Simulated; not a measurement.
## YbGd8Mg15: frames of a relaxation, Yb_Mg, charge +0, atoms relaxed at the host's cell

Computed with a plane-wave PAW code (scalar-relativistic, PAW set soft_2): PBEsol, collinear spin, 420 eV cutoff, k-mesh 3×3×3.

Positions in Å and forces in eV/Å; free energies count from the last frame.

```
24
Lattice="8.505 0.000 0.000 0.000 -8.505 0.000 0.000 0.000 -8.505" Properties=species:S:1:pos:R:3:forces:R:3 pbc="T T T" step=1 dE=0.155eV
Gd    6.379   -6.379   -6.379    0.021    0.003    0.052
Gd    2.100   -2.147   -6.392    0.110    0.127   -0.054
Gd    2.128   -6.449   -2.066    0.018    0.075   -0.098
Gd    6.397   -2.156   -2.040   -0.134    0.069   -0.184
Gd    4.252    0.000    0.000   -0.006   -0.024    0.009
Gd   -0.037   -4.261    0.073    0.069   -0.038   -0.101
Gd   -0.011    0.014   -4.216   -0.007    0.060   -0.118
Gd    4.227   -4.256   -4.246    0.161   -0.009   -0.009
Yb    1.045   -3.213   -3.201    0.238    0.018    0.155
Mg    5.315   -7.442   -3.189    0.002   -0.015    0.015
Mg    5.315   -3.189   -7.442   -0.004   -0.007    0.103
Mg    1.063   -7.442   -7.442   -0.016   -0.089    0.006
Mg    1.035   -1.105   -1.071    0.037    0.358    0.366
Mg    5.315   -5.315   -1.063   -0.055   -0.038    0.059
Mg    5.315   -1.063   -5.315    0.002   -0.029    0.050
Mg    1.077   -5.315   -5.365   -0.081   -0.301   -0.032
Mg    3.178   -3.200   -1.014    0.209   -0.004    0.121
Mg    7.442   -7.442   -1.063   -0.020   -0.035    0.071
Mg    7.472   -3.206   -5.306   -0.500    0.075   -0.312
Mg    3.189   -7.442   -5.315    0.001   -0.053    0.048
Mg    3.205   -1.075   -3.144    0.238    0.239   -0.108
Mg    7.450   -5.307   -3.131   -0.303   -0.349   -0.147
Mg    7.442   -1.063   -7.442   -0.023    0.018    0.092
Mg    3.189   -5.315   -7.442    0.044   -0.053    0.014
```

```
24
Lattice="8.505 0.000 0.000 0.000 -8.505 0.000 0.000 0.000 -8.505" Properties=species:S:1:pos:R:3:forces:R:3 pbc="T T T" step=2 dE=0.010eV
Gd    6.371   -6.396   -6.378   -0.011    0.010    0.018
Gd    2.127   -2.127   -6.384    0.001    0.002    0.017
Gd    2.130   -6.403   -2.096   -0.005    0.002   -0.018
Gd    6.387   -2.142   -2.100   -0.049    0.023   -0.017
Gd    4.265    0.005    0.016   -0.021   -0.017    0.011
Gd   -0.011   -4.266    0.017    0.002   -0.011    0.023
Gd   -0.010    0.002   -4.241    0.001    0.001   -0.002
Gd    4.252   -4.261   -4.248    0.028   -0.017    0.006
Yb    1.083   -3.204   -3.176   -0.099    0.005   -0.031
Mg    5.312   -7.450   -3.180    0.005   -0.004    0.015
Mg    5.313   -3.196   -7.426   -0.020   -0.005   -0.025
Mg    1.061   -7.457   -7.428    0.004    0.031    0.023
Mg    1.085   -0.999   -0.976    0.045   -0.092   -0.090
Mg    5.304   -5.333   -1.042    0.014    0.008   -0.012
Mg    5.309   -1.062   -5.307    0.005   -0.015    0.004
Mg    1.026   -5.386   -5.376   -0.021    0.025    0.053
Mg    3.250   -3.166   -0.978   -0.016    0.020   -0.034
Mg    7.430   -7.452   -1.041    0.001    0.003   -0.008
Mg    7.361   -3.227   -5.379    0.112   -0.040    0.124
Mg    3.191   -7.451   -5.303   -0.018    0.008   -0.006
Mg    3.261   -1.004   -3.141   -0.055   -0.049    0.023
Mg    7.364   -5.398   -3.199    0.097    0.102   -0.056
Mg    7.428   -1.062   -7.421    0.015   -0.006   -0.016
Mg    3.194   -5.334   -7.426   -0.014    0.016   -0.001
```

```
24
Lattice="8.505 0.000 0.000 0.000 -8.505 0.000 0.000 0.000 -8.505" Properties=species:S:1:pos:R:3:forces:R:3 pbc="T T T" step=4 dE=0.000eV
Gd    6.367   -6.395   -6.373    0.001   -0.001    0.001
Gd    2.130   -2.126   -6.379    0.003   -0.001    0.001
Gd    2.130   -6.403   -2.103    0.004    0.000   -0.002
Gd    6.364   -2.129   -2.104   -0.005    0.003    0.001
Gd    4.257    0.000    0.020    0.002   -0.003    0.003
Gd   -0.011   -4.269    0.028   -0.001   -0.001    0.002
Gd   -0.012    0.005   -4.245    0.001    0.001   -0.004
Gd    4.264   -4.269   -4.245    0.001   -0.001   -0.003
Yb    1.062   -3.199   -3.176   -0.001    0.001    0.000
Mg    5.314   -7.451   -3.176   -0.003    0.000    0.001
Mg    5.314   -3.198   -7.428   -0.003    0.000   -0.001
Mg    1.061   -7.451   -7.427   -0.002    0.000   -0.001
Mg    1.090   -1.015   -0.992    0.000    0.001    0.002
Mg    5.311   -5.329   -1.046    0.002    0.002    0.000
Mg    5.312   -1.068   -5.305    0.000   -0.001    0.000
Mg    1.029   -5.383   -5.360    0.000   -0.001    0.000
Mg    3.245   -3.168   -0.991    0.002    0.001    0.001
Mg    7.435   -7.451   -1.045    0.000    0.001   -0.001
Mg    7.381   -3.228   -5.359   -0.001    0.001    0.000
Mg    3.189   -7.451   -5.304    0.000    0.001   -0.002
Mg    3.245   -1.014   -3.144   -0.001    0.000    0.000
Mg    7.381   -5.382   -3.205   -0.001   -0.001    0.000
Mg    7.435   -1.068   -7.427    0.001   -0.002   -0.001
Mg    3.189   -5.327   -7.428    0.000   -0.001    0.002
```

Caveats: 4f shell without a U, which puts 4f levels too near the Fermi level; Gd without a U keeps its half-filled shell, but its 4f levels lie too near the Fermi level; open f or d shells may hold a state above the lowest; state may not be the lowest.

Wall times: PBEsol cell relaxation (6 atoms), 13 s; PBEsol single point (24 atoms), 26 s; PBEsol relaxation (24 atoms), 11 min. They ran on 8 threads of Arm Neoverse V1. Launch command: `dft run input.yaml --threads 8 --pin off --max-ram 14336MiB --backend cpu --events-out ev --progress --plain --runs-dir out`. The times give a sense of scale, and aren't a controlled comparison. The machines were shared, so the times are rough. The program was a development build.
